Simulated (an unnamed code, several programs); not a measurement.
An ordered 4-atom cell of NaLaS2 on the rocksalt lattice (R-3m), relaxed with PBE in the unnamed code (plane waves, PAW): space group R-3m (No. 166), trigonal; a = 4.233 Å, c = 19.982 Å in the conventional setting, 25.84 Å³ an atom. Na has 6 S at 3.02 Å; La has 6 S at 2.90 Å; S has 3 La at 2.90 Å and 3 Na at 3.02 Å. The cell was then scaled with its shape and fractional coordinates held, which makes it stiffer than a relaxed compression. Spin-unpolarised throughout. Whether this structure exists isn't addressed.

```tsv
V (Å³/atom)	E (meV/atom)
24.289	17.73
25.064	4.24
25.839	0.00
27.390	14.11
```

**Question.** Pass a cubic E = c₀ + c₁u + c₂u² + c₃u³, with u = V − 25.646 Å³, through these points.

**Answer.** c₀ = 0.26, c₁ = -2.668, c₂ = 6.891, c₃ = -0.4634 (meV and Å³).

**Question.** Where is the minimum, and what bulk modulus follows?

**Answer.** dE/du = 0 at u = +0.198, so V₀ = 25.84 Å³. B = V₀ d²E/dV² = 25.84 × (2c₂ + 6c₃u) = 25.84 × 13.233 = 342 meV/Å³, and 1 meV/Å³ is 0.16022 GPa: 55 GPa. A third-order Birch-Murnaghan fit to all five points gives 25.85 Å³ and 54 GPa.

**Question.** Predict the energy and the pressure at the withheld volume, 26.614 Å³.

**Answer.** With u = +0.968: E ≈ 3.71 meV and P = −dE/dV ≈ -1.50 GPa. The run gives 3.67 meV and, from its stress, -1.49 GPa.

Timing: 5 of the runs behind this (PBE single point; inputs of 4 atoms) needed 1.9 to 2.3 s of wall time each (median 2.2 s), on 2 threads of Arm Neoverse V1. Launch command: `dft run input.yaml --threads 2 --pin off --max-ram 2764MiB --backend cpu --events-out ev --progress --plain --runs-dir out`. The hosts were shared, so the times are rough. The unnamed code was a development build.
